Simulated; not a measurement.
Theory: DFT PBE, scalar-relativistic, plane waves, PAW. Settings: cutoff 420 eV, Γ-centred meshes spaced at most about 0.3 Å⁻¹ (2π included), Gaussian smearing. No spin polarisation.

All energies are static (0 K, no zero-point motion).

Compare these two cells of TiSn₂O₆, each relaxed at this level.

A.

```
Ti Sn O
1.0
     7.46931   -1.56792    0.00000
     7.46931    1.56792    0.00000
    -0.23124    0.00000    4.82192
Ti Sn O
1 2 6
Direct
  0.00000 0.00000 0.50000
  0.34446 0.34446 0.97509
  0.65554 0.65554 0.02491
  0.44115 0.44115 0.67429
  0.77395 0.77395 0.78507
  0.09271 0.09271 0.80623
  0.90729 0.90729 0.19377
  0.22605 0.22605 0.21493
  0.55885 0.55885 0.32571
```

B.

```
Ti Sn O
1.0
     7.42312   -1.57344    0.00000
     7.42312    1.57344    0.00000
    -0.17676    0.00000    4.93159
Ti Sn O
1 2 6
Cartesian
  4.9252 0.0000 4.8051
  9.7616 0.0000 0.0980
  14.6911 0.0000 2.4518
  6.3056 0.0000 3.4285
  11.4828 0.0000 3.9844
  1.2847 0.0000 3.9929
  13.3210 0.0000 0.9039
  3.3703 0.0000 0.9546
  8.2934 0.0000 1.5731
```

Problem. Which arrangement of the elements on these sites is preferred, and by what margin?

Solution. They are level within the accuracy (under 1 meV/atom apart). The two share one framework of sites and differ in which element sits where. A has space group C2/m (No. 12), 12.5 Å³/atom and a gap of 1.89 eV on its mesh; B has space group Cm (No. 8), 12.8 Å³/atom and a gap of 1.87 eV. Counting O atoms around Sn and Ti (those within 1.25 times the shortest such distance or 1.15 times the sum of covalent radii, 1.27 where that leaves under three), A and B both have Ti 6, Sn 6. Both come from invented guesses.

Kohn–Sham gaps at this level usually fall short of measured ones. Cells relaxed within their symmetry can be saddle points.
